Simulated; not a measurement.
Method: DFT PBE, scalar-relativistic, plane waves, PAW. All cells share a 420 eV cutoff and Γ-centred k meshes spaced at most about 0.3 Å⁻¹ (about 0.25 or finer for metals, 2π included). No spin polarisation.

Each guess is relaxed in cell and atoms at zero pressure, on a coarse mesh first where it starts far from rest and then on a converged one. The steps can't lower the symmetry of the start, but it can rise. Energies are static (0 K, no zero-point motion).

Two unrelaxed guesses for CaCu4Bi:

A.

```xyz
6
Lattice="0.0000 3.6848 3.6848 3.6848 0.0000 3.6848 3.6848 3.6848 0.0000" Properties=species:S:1:pos:R:3 pbc="T T T"
Ca    5.5272    5.5272    5.5272
Cu    4.6032    4.6032    2.7664
Cu    2.7664    4.6032    4.6032
Cu    2.7664    2.7664    2.7664
Cu    4.6032    2.7664    4.6032
Bi    0.0000    0.0000    0.0000
```

B.

```xyz
6
Lattice="5.4711 0.0000 0.0000 -2.7355 4.7381 0.0000 0.0000 0.0000 4.3938" Properties=species:S:1:pos:R:3 pbc="T T T"
Ca    0.0000    0.0000    0.0000
Cu    2.7356    1.5793    0.0000
Cu   -1.3552    2.3763    2.1969
Cu    1.3552    2.3763    2.1969
Cu    0.0000    4.7236    2.1969
Bi    0.0000    3.1587    0.0000
```

Question: Do they relax into the same structure? If not, which is lower?

Answer: No. A ends lower, by 86 meV/atom. A: F-43m at 16.7 Å³/atom → F-43m at 17.2 Å³/atom; B: P-6m2 at 19.0 Å³/atom → P-6m2 at 18.7 Å³/atom. Counting all near atoms (those within 1.25 times the shortest distance at each site; a plus sign parts nearer from farther groups; a slash parts the counts of unlike sites), the end of A has Ca 16, Cu 6+6, Bi 16 and the end of B has Ca 18, Cu 6+2/6+6, Bi 6+6. End of A. Conventional cell: a = 7.448 Å. Ca has 12 Cu at 3.09 Å and 4 Bi at 3.22 Å; Cu is surrounded by 6 Cu at 2.61–2.65 Å, 3 Ca at 3.09 Å and 3 Bi at 3.09 Å; Bi is surrounded by 12 Cu at 3.09 Å and 4 Ca at 3.22 Å. End of B. Conventional cell: a = 5.530 Å, c = 4.232 Å. Ca is surrounded by 3 Cu at 3.19 Å, 3 Bi at 3.19 Å and 12 Cu at 3.49 Å; around Cu on a site of symmetry -6m2 lie 6 Cu at 2.56 Å, 3 Bi at 3.19 Å and 3 Ca at 3.19 Å; Bi is surrounded by 6 Cu at 2.75 Å, 3 Cu at 3.19 Å and 3 Ca at 3.19 Å; 1 more site not described.

Ends held by symmetry can be saddle points. Spin–orbit coupling, which can matter for Bi, is left out.
